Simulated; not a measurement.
**Ga$_{2}$Se$_{3}$ in the program, relaxation**

The command:

```bash
dft run input.yaml --threads 2 --pin off --max-ram 3584MiB --backend cpu --events-out ev --progress --plain --runs-dir out
```

The input file (plane waves):

```yaml
crystal:
  lattice:
    - [0.0, 6.686418, 0.0]
    - [5.806571, -3.343209, 0.0]
    - [3.799517, 0.0, -6.281176]
  atoms:
    - { symbol: Ga, position: [0.44447, 0.08426, 0.87488] }
    - { symbol: Ga, position: [0.63979, 0.08426, 0.37488] }
    - { symbol: Ga, position: [0.13232, 0.40052, 0.88441] }
    - { symbol: Ga, position: [0.2682, 0.40052, 0.38441] }
    - { symbol: Se, position: [0.0811, 0.99, 0.0162] }
    - { symbol: Se, position: [0.9089, 0.99, 0.5162] }
    - { symbol: Se, position: [0.2453, 0.6756, 0.5001] }
    - { symbol: Se, position: [0.4303, 0.6756, 0.0001] }
    - { symbol: Se, position: [0.7581, 0.3482, 0.9916] }
    - { symbol: Se, position: [0.5901, 0.3482, 0.4916] }
  symmetry: { tolerance: 0.0003 }
kpoints:
  mp_grid: { grid: [4, 4, 4], shift: [0, 0, 0] }
magnetization:
  spin_polarized: false
scf:
  occupations: { method: fermi_dirac }
  lower_state_search: "off"
hamiltonian:
  pseudopotentials: { kind: paw }
  xc: pbe
basis:
  ecutwfc: 420
  fft_grid_basis: typed
relax:
  max_steps: 80
  cell: { p_target: 0.0 }
  f_tol: 0.03
output:
  forces: true
  stress: true
  eigenvalues: true
  populations: true
  elf: true
  write_potential: true
  volumetric_format: npy
  dos:
    e_range: [-12, 8]
    de: 0.05
    projected: { site_lists: { Ga: [Ga], Se: [Se] } }
  write_density: true
  bader: false
checkpoint:
  read: saved_state
```

Origin of the cell: a known structure type with other elements, at an estimated volume, so it need not be a known compound.

The smearing width isn't typed, so it takes its default of 0.1 eV.

The saved state is a converged single point of the same cell.

Steps («new basis» is an SCF on plane waves selected anew at the same cell):

```json
{"step": "1", "ΔF (meV/atom)": "0.0", "max force component (eV/Å)": "0.584", "P (GPa)": "5.43", "volume (Å³)": "243.87", "SCF iterations": "6", "step was": "accepted"}
{"step": "2", "ΔF (meV/atom)": "-34.6", "max force component (eV/Å)": "0.161", "P (GPa)": "0.63", "volume (Å³)": "262.81", "SCF iterations": "7", "step was": "accepted"}
{"step": "3", "ΔF (meV/atom)": "-35.8", "max force component (eV/Å)": "0.064", "P (GPa)": "0.06", "volume (Å³)": "262.02", "SCF iterations": "6", "step was": "accepted"}
{"step": "4", "ΔF (meV/atom)": "-36.0", "max force component (eV/Å)": "0.016", "P (GPa)": "-0.05", "volume (Å³)": "263.62", "SCF iterations": "6", "step was": "accepted"}
{"step": "5", "ΔF (meV/atom)": "-36.0", "max force component (eV/Å)": "0.011", "P (GPa)": "-0.03", "volume (Å³)": "263.59", "SCF iterations": "5", "step was": "accepted"}
{"step": "6", "ΔF (meV/atom)": "-36.3", "max force component (eV/Å)": "0.011", "P (GPa)": "-0.03", "volume (Å³)": "263.59", "SCF iterations": "9", "step was": "new basis"}
```

Step 1, with forces in eV/Å:

```xyz
10
Lattice="0.000 6.686 0.000 5.807 -3.343 0.000 3.800 0.000 -6.281" Properties=species:S:1:pos:R:3:forces:R:3 pbc="T T T" step=1
Ga    3.813    2.690   -5.495   -0.086    0.150    0.020
Ga    1.914    3.996   -2.355   -0.086   -0.150    0.020
Ga    5.686   -0.454   -5.555    0.126    0.035    0.033
Ga    3.786    0.454   -2.415    0.126   -0.035    0.033
Se    5.810   -2.768   -0.102   -0.541   -0.354   -0.584
Se    7.710    2.768   -3.242   -0.541    0.354   -0.584
Se    5.823   -0.618   -3.141    0.059   -0.561    0.205
Se    3.923    0.618   -0.001    0.059    0.561    0.205
Se    5.789    3.905   -6.228    0.442   -0.292    0.325
Se    3.890    2.782   -3.088    0.442    0.292    0.325
```

Step 2, with forces in eV/Å:

```xyz
10
Lattice="0.000 6.854 0.000 5.970 -3.427 0.032 3.872 0.000 -6.403" Properties=species:S:1:pos:R:3:forces:R:3 pbc="T T T" step=2
Ga    3.871    2.764   -5.597   -0.038    0.034    0.028
Ga    1.935    4.090   -2.396   -0.038   -0.034    0.028
Ga    5.820   -0.450   -5.654    0.038    0.028    0.018
Ga    3.884    0.450   -2.453    0.038   -0.028    0.018
Se    5.997   -2.823   -0.084   -0.104   -0.071   -0.161
Se    7.933    2.823   -3.285   -0.104    0.071   -0.161
Se    5.972   -0.652   -3.180    0.006   -0.108    0.060
Se    4.036    0.652    0.021    0.006    0.108    0.060
Se    5.907    4.007   -6.324    0.097   -0.048    0.055
Se    3.971    2.847   -3.123    0.097    0.048    0.055
```

Step 3, with forces in eV/Å:

```xyz
10
Lattice="0.000 6.841 0.000 5.977 -3.420 0.036 3.872 0.000 -6.385" Properties=species:S:1:pos:R:3:forces:R:3 pbc="T T T" step=3
Ga    3.865    2.760   -5.579   -0.020    0.021    0.045
Ga    1.929    4.080   -2.387   -0.020   -0.021    0.045
Ga    5.818   -0.435   -5.633    0.012   -0.023    0.036
Ga    3.882    0.435   -2.441    0.012    0.023    0.036
Se    5.997   -2.817   -0.121    0.032    0.008    0.006
Se    7.933    2.817   -3.313    0.032   -0.008    0.006
Se    5.976   -0.687   -3.151   -0.016    0.018   -0.023
Se    4.040    0.687    0.042   -0.016   -0.018   -0.023
Se    5.930    3.993   -6.286   -0.008    0.031   -0.064
Se    3.994    2.848   -3.094   -0.008   -0.031   -0.064
```

Step 4, with forces in eV/Å:

```xyz
10
Lattice="0.000 6.851 0.000 5.980 -3.425 0.038 3.871 0.000 -6.410" Properties=species:S:1:pos:R:3:forces:R:3 pbc="T T T" step=4
Ga    3.862    2.771   -5.600   -0.006   -0.006    0.016
Ga    1.926    4.080   -2.395   -0.006    0.006    0.016
Ga    5.820   -0.436   -5.648   -0.009   -0.005    0.009
Ga    3.885    0.436   -2.443   -0.009    0.005    0.009
Se    6.009   -2.814   -0.112    0.014    0.005   -0.010
Se    7.945    2.814   -3.317    0.014   -0.005   -0.010
Se    5.974   -0.686   -3.165    0.006    0.003   -0.009
Se    4.039    0.686    0.040    0.006   -0.003   -0.009
Se    5.923    4.006   -6.322   -0.005    0.005   -0.006
Se    3.988    2.845   -3.117   -0.005   -0.005   -0.006
```

Step 6, with forces in eV/Å:

```xyz
10
Lattice="0.000 6.854 0.000 5.980 -3.427 0.040 3.869 0.000 -6.406" Properties=species:S:1:pos:R:3:forces:R:3 pbc="T T T" step=6
Ga    3.859    2.771   -5.595   -0.006   -0.007    0.011
Ga    1.924    4.083   -2.392   -0.006    0.007    0.011
Ga    5.818   -0.436   -5.643   -0.007   -0.001    0.007
Ga    3.884    0.436   -2.440   -0.007    0.001    0.007
Se    6.012   -2.814   -0.113    0.010    0.007   -0.009
Se    7.946    2.814   -3.316    0.010   -0.007   -0.009
Se    5.974   -0.685   -3.162    0.002    0.003   -0.004
Se    4.039    0.685    0.041    0.002   -0.003   -0.004
Se    5.920    4.008   -6.316    0.000    0.004   -0.004
Se    3.985    2.845   -3.113    0.000   -0.004   -0.004
```

```yaml
Free_energy_lowered_by: 36.3 meV/atom
Volume_change: 8.09 %
Final_pressure: -0.03 GPa
Relaxation_steps_listed: 6
```

Caveats: the relaxation held the start's symmetry, so the end may be a saddle point.

The run took 3.3 min on 2 threads of Arm Neoverse V2, with other jobs on the host, peak memory 0.88 GiB, from a saved density.
